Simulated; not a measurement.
# YbZn (CsCl type): zero-pressure volume and bulk modulus with BLYP

The task here is to estimate one member of a computed series from the others.

Program: an electronic-structure code. Level of theory: DFT BLYP, scalar-relativistic, plane waves, PAW. These are calculated values, not measurements.

## The structure to begin with

It takes space group Pm-3m (No. 221, cubic). The conventional cell has a = 3.629 Å, b = 3.629 Å, c = 3.629 Å, α = 90.00°, β = 90.00°, γ = 90.00°. Yb (site symmetry m-3m) is surrounded by 8 Zn at 3.14 Å. Zn (site symmetry m-3m) has 8 Yb at 3.14 Å as nearest neighbours.

As a file:

```
Yb Zn
1.0
     3.62900    0.00000    0.00000
     0.00000    3.62900    0.00000
     0.00000    0.00000    3.62900
Yb Zn
1 1
Cartesian
  0.0000 0.0000 0.0000
  1.8145 1.8145 1.8145
```

An earlier run on this cell at PBE gave -1.42 GPa at 23.896 Å³/atom (8×8×8 mesh), a metal on this mesh.

Set-up of the first run:

File input.yaml:

```yaml
crystal:
  lattice:
    - [3.6289993118, 0.0, 0.0]
    - [0.0, 3.6289993118, 0.0]
    - [0.0, 0.0, 3.6289993118]
  atoms:
    - { symbol: Yb, position: [0.0, 0.0, 0.0] }
    - { symbol: Zn, position: [0.5, 0.5, 0.5] }
basis:
  ecutwfc: 420
  ecutrho_ratio: 4
kpoints:
  mp_grid: { grid: [8, 8, 8] }
hamiltonian:
  xc: blyp
scf:
  occupations: { method: gaussian, width: 0.05 }
output:
  forces: true
  stress: true
  eigenvalues: true
```

The run is started by

```sh
$ dft run input.yaml --threads 4 --pin off --max-ram 6144MiB --backend cpu --events-out ev --progress --plain --runs-dir out
```

Steps of the session up to this table: At the given cell; Stepping to 24.038 Å³/atom; Stepping to 24.450 Å³/atom; Volume × 0.98 of the new zero; Volume × 1.02 of the new zero; Volume × 0.96 of the new zero; Volume × 1.04 of the new zero.

One of the session's tables, all rows but one given; the rest of the session is left out.

It belongs to the step «Energy and pressure against volume». 

| volume (Å³/atom) | energy (meV/atom) | pressure (GPa) |
| --- | --- | --- |
| 23.472 | 4.80 | 1.65 |
| 23.961 | 1.14 | 0.78 |
| 24.450 | 0.00 | 0.00 |
| 24.939 | ? | ? |
| 25.428 | 4.19 | -1.30 |

Estimate the missing values for volume (Å³/atom) = 24.939.

Worked estimate for «energy (meV/atom)». A straight line through the neighbours (24.450, 0.00) and (25.428, 4.19) gives 0.00 + (4.19 − 0.00) × (24.939 − 24.450) / (25.428 − 24.450) = 2.10; a parabola fitted to 3 rows on both sides gives 1.02.

**Answer.** energy (meV/atom): 1.09; pressure (GPa): -0.69. In «energy (meV/atom)» the line misses by +1.01 and the parabola by -0.07.

Wall times with 2 atoms in the input, where recorded: BLYP single point (7 runs), 1.6 to 1.8 s each; PBE single point, 2 s. They ran on 4 threads of Arm Neoverse N1. The times give a sense of scale, and aren't a controlled comparison. The hosts were shared with other jobs. The program was a development build.
